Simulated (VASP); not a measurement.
# C: convergence, deformation potentials

C, Fd-3m (no. 227), 2 atoms in the cell. PBE, deformation potentials by finite strains; PAW potentials C (PBE set). VASP 6.6.1.

Wanted: gap deformation potential per relative change of volume within 0.05 eV; valence deformation potential b within 0.03 eV.

Strains: hydrostatic, tetragonal.

The series start from Step (strain, or relative change of volume): 0.01; Cutoff ENCUT (eV): 520; Mesh of the SCF: 11x11x11; SCF threshold EDIFF (eV): 1e-8; PREC: Accurate. Each series keeps the choices made before it, and each single choice may use up half of a tolerance. Times cover all steps of a run.

## Step (strain, or relative change of volume)

| Step (strain, or relative change of volume) | Gap deformation potential per relative change of volume (eV) | Valence deformation potential b (eV) | Time (s) |
|---|---|---|---|
| 0.04 | -2.176 | -5.010 | 266 |
| 0.02 | -2.175 | -5.008 | 264 |
| 0.01 | -2.165 | -5.010 | 268 |
| 0.005 (reference) | -2.170 | -5.010 | 256 |

## Cutoff ENCUT (eV)

| Cutoff ENCUT (eV) | Gap deformation potential per relative change of volume (eV) | Valence deformation potential b (eV) | Time (s) |
|---|---|---|---|
| 280 | -2.980 | -4.696 | 242 |
| 340 | -2.287 | -4.949 | 248 |
| 400 | -2.355 | -4.948 | 252 |
| 520 | -2.176 | -5.010 | 266 |
| 640 (reference) | -2.186 | -5.007 | 265 |

## Mesh of the SCF

| Mesh of the SCF | Gap deformation potential per relative change of volume (eV) | Valence deformation potential b (eV) | Time (s) |
|---|---|---|---|
| 4x4x4 | -2.159 | -5.004 | 233 |
| 6x6x6 | -2.174 | -5.009 | 238 |
| 7x7x7 | -2.175 | -5.010 | 240 |
| 11x11x11 | -2.176 | -5.010 | 266 |
| 14x14x14 (reference) | -2.175 | -5.009 | 285 |

## SCF threshold EDIFF (eV)

| SCF threshold EDIFF (eV) | Gap deformation potential per relative change of volume (eV) | Valence deformation potential b (eV) | Time (s) |
|---|---|---|---|
| 0.0001 | -2.160 | -5.004 | 230 |
| 1e-5 | -2.159 | -5.005 | 232 |
| 1e-6 | -2.159 | -5.005 | 231 |
| 1e-8 (reference) | -2.159 | -5.004 | 233 |

## PREC

| PREC | Gap deformation potential per relative change of volume (eV) | Valence deformation potential b (eV) | Time (s) |
|---|---|---|---|
| Accurate | -2.160 | -5.004 | 230 |
| Normal | -2.160 | -5.004 | 228 |

## Question

The rows run from the loosest to the tightest (no order: PREC). For each series: choose the loosest value from which every tighter one stays within half of the tolerance; where there is no order, keep the first row unless others stay within half of the tolerance and take at least 30 % less time, and then take the fastest.

## Answer

- Step (strain, or relative change of volume): 0.04
- Cutoff ENCUT (eV): 520
- Mesh of the SCF: 4x4x4
- SCF threshold EDIFF (eV): 0.0001
- PREC: Accurate

## All choices together

| Input | Gap deformation potential per relative change of volume (eV) | Valence deformation potential b (eV) | Time (s) |
|---|---|---|---|
| default ENCUT, PREC, EDIFF and LASPH (naive) | -2.362 | -4.953 | 233 |
| chosen settings | -2.160 | -5.004 | 230 |
| reference settings throughout | -2.180 | -5.003 | 301 |

The tolerance is met.

## The input

INCAR.step1:
```
SYSTEM = C
PREC = Accurate ; ENCUT = 520
EDIFF = 1E-8 ; LREAL = .FALSE.
LASPH = .TRUE. ; LWAVE = .FALSE.
LCHARG = .FALSE. ; ALGO = Normal
NELM = 100 ; ISMEAR = 0
SIGMA = 0.01 ; EFERMI = MIDGAP
GGA = PE ; IBRION = 2
ISIF = 3 ; NSW = 60
EDIFFG = -0.001
```

INCAR.step2, as INCAR.step1 but for:
```
- IBRION = 2
- ISIF = 3
- NSW = 60
- EDIFFG = -0.001
+ ISYM = 0
+ NBANDS = 12
```

INCAR.step3, as INCAR.step2 but for:
```
- EDIFF = 1E-8
- ISYM = 0
+ EDIFF = 1E-4
+ ICORELEVEL = 1
```

KPOINTS.step1:
```
k-points
0
Gamma
  14 14 14
```

KPOINTS.step2:
```
k-points
0
Gamma
  16 16 16
```

KPOINTS.step3:
```
Automatic mesh
0
Gamma
  4 4 4
  0 0 0
```

KPOINTS_OPT:
```
Gamma, valence top, conduction bottom
5
Reciprocal
 0.0000000000  0.0000000000  0.0000000000 1
 0.0000000000  0.0000000000  0.0000000000 1
 0.3750000000  0.3750000000  0.0000000000 1
 0.0000000000  0.3750000000  0.3750000000 1
 0.3750000000  0.0000000000  0.3750000000 1
```

POSCAR.step1:
```
C
1.0
    0.0000000000      1.7833700000      1.7833700000
    1.7833700000      0.0000000000      1.7833700000
    1.7833700000      1.7833700000      0.0000000000
C
2
Direct
    0.7500000000      0.7500000000      0.7500000000
    0.5000000000      0.5000000000      0.5000000000
```

POSCAR.step2:
```
C
 1.0000000000000000
    -0.0000000000000000    1.7867098995544664    1.7867098995544664
     1.7867098995544664    0.0000000000000000    1.7867098995544664
     1.7867098995544664    1.7867098995544664   -0.0000000000000000
 C
   2
Direct
  0.7500000000000000  0.7500000000000000  0.7500000000000000
  0.5000000000000000  0.5000000000000000  0.5000000000000000
```

POSCAR.step3:
```
C
 1.0000000000000000
    -0.0000000000000000    1.7630452160373857    1.7630452160373857
     1.7630452160373857    0.0000000000000000    1.7630452160373857
     1.7630452160373857    1.7630452160373857   -0.0000000000000000
 C
   2
Direct
  0.7500000000000000  0.7500000000000000  0.7500000000000000
  0.5000000000000000  0.5000000000000000  0.5000000000000000
```

POSCAR.step4:
```
C
 1.0000000000000000
    -0.0000000000000000    1.8106922250927890    1.8106922250927890
     1.8106922250927890    0.0000000000000000    1.8106922250927890
     1.8106922250927890    1.8106922250927890   -0.0000000000000000
 C
   2
Direct
  0.7500000000000000  0.7500000000000000  0.7500000000000000
  0.5000000000000000  0.5000000000000000  0.5000000000000000
```

POSCAR.step5:
```
C
 1.0000000000000000
     0.0000000000000000    1.8105326982151928    1.7390643022330141
     1.8105326982151928    0.0000000000000000    1.7390643022330141
     1.8105326982151928    1.8105326982151928    0.0000000000000000
 C
   2
Direct
  0.7500000000000001  0.7500000000000001  0.7499999999999998
  0.5000000000000000  0.5000000000000000  0.5000000000000000
```

POSCAR.step6:
```
C
 1.0000000000000000
     0.0000000000000000    1.7628871008937401    1.8343554968759186
     1.7628871008937401    0.0000000000000000    1.8343554968759186
     1.7628871008937401    1.7628871008937401    0.0000000000000000
 C
   2
Direct
  0.7500000000000000  0.7500000000000001  0.7499999999999999
  0.5000000000000000  0.5000000000000000  0.4999999999999999
```

Commands (each step's output is kept before the next begins):
```
cat potpaw_PBE.64/C/POTCAR > POTCAR
cp INCAR.step1 INCAR
cp KPOINTS.step1 KPOINTS
cp POSCAR.step1 POSCAR
mpirun -np 2 vasp_std > vasp.out
cp CONTCAR POSCAR
cp INCAR.step2 INCAR
cp KPOINTS.step2 KPOINTS
cp POSCAR.step2 POSCAR
mpirun -np 2 vasp_std > vasp.out
cp INCAR.step3 INCAR
cp KPOINTS.step3 KPOINTS
cp POSCAR.step3 POSCAR
mpirun -np 2 vasp_std > vasp.out
cp POSCAR.step4 POSCAR
mpirun -np 2 vasp_std > vasp.out
cp POSCAR.step5 POSCAR
mpirun -np 2 vasp_std > vasp.out
cp POSCAR.step6 POSCAR
mpirun -np 2 vasp_std > vasp.out
```

Limits: Shifts of single edges take the deepest core levels as the reference, which a strain moves a little too; edges are followed at points of the search mesh, which may miss the true minimum.

The chosen input took VASP 6.6.1 230 s on 2 cores (Intel Xeon Platinum 8259CL @ 2.50GHz (Skylake/Cascade Lake)), a shared host.

## An input that fails: strain step below the numerical noise

It runs to its end, but against the unchanged starting input it is off by 2.165 eV in the gap deformation potential per relative change of volume, 0.010 eV in the valence deformation potential b.

Step (strain; for the hydrostatic kind the relative change of volume): 0.01 becomes 2e-5.

Changes against the starting input:
```
(POSCAR.step3)
-    -0.0000000000000000    1.7807641150355047    1.7807641150355047
-     1.7807641150355047    0.0000000000000000    1.7807641150355047
-     1.7807641150355047    1.7807641150355047   -0.0000000000000000
+    -0.0000000000000000    1.7866979881948406    1.7866979881948406
+     1.7866979881948406    0.0000000000000000    1.7866979881948406
+     1.7866979881948406    1.7866979881948406   -0.0000000000000000
-  0.7500000000000000  0.7500000000000000  0.7499999999999998
-  0.5000000000000000  0.5000000000000000  0.4999999999999999
+  0.7500000000000000  0.7500000000000000  0.7500000000000000
+  0.5000000000000000  0.5000000000000000  0.5000000000000000
(POSCAR.step4)
-    -0.0000000000000000    1.7926755364240270    1.7926755364240270
-     1.7926755364240270    0.0000000000000000    1.7926755364240270
-     1.7926755364240270    1.7926755364240270   -0.0000000000000000
+    -0.0000000000000000    1.7867218109935015    1.7867218109935015
+     1.7867218109935015    0.0000000000000000    1.7867218109935015
+     1.7867218109935015    1.7867218109935015   -0.0000000000000000
-  0.7499999999999999  0.7499999999999999  0.7499999999999999
+  0.7500000000000000  0.7500000000000000  0.7500000000000000
(POSCAR.step5)
-     0.0000000000000000    1.7926655992196481    1.7747985002241031
-     1.7926655992196481    0.0000000000000000    1.7747985002241031
-     1.7926655992196481    1.7926655992196481    0.0000000000000000
+     0.0000000000000000    1.7867218109537968    1.7866860767558057
+     1.7867218109537968    0.0000000000000000    1.7866860767558057
+     1.7867218109537968    1.7867218109537968    0.0000000000000000
-  0.7499999999999998  0.7499999999999998  0.7500000000000000
+  0.7499999999999999  0.7499999999999999  0.7500000000000001
(POSCAR.step6)
-     0.0000000000000000    1.7807541998892849    1.7986212988848294
-     1.7807541998892849    0.0000000000000000    1.7986212988848294
-     1.7807541998892849    1.7807541998892849    0.0000000000000000
+     0.0000000000000000    1.7866979881551359    1.7867337223531272
+     1.7866979881551359    0.0000000000000000    1.7867337223531272
+     1.7866979881551359    1.7866979881551359    0.0000000000000000
-  0.7499999999999997  0.7500000000000002  0.7500000000000002
-  0.4999999999999999  0.5000000000000000  0.5000000000000000
+  0.7499999999999998  0.7500000000000001  0.7499999999999999
+  0.5000000000000000  0.5000000000000000  0.5000000000000000
```
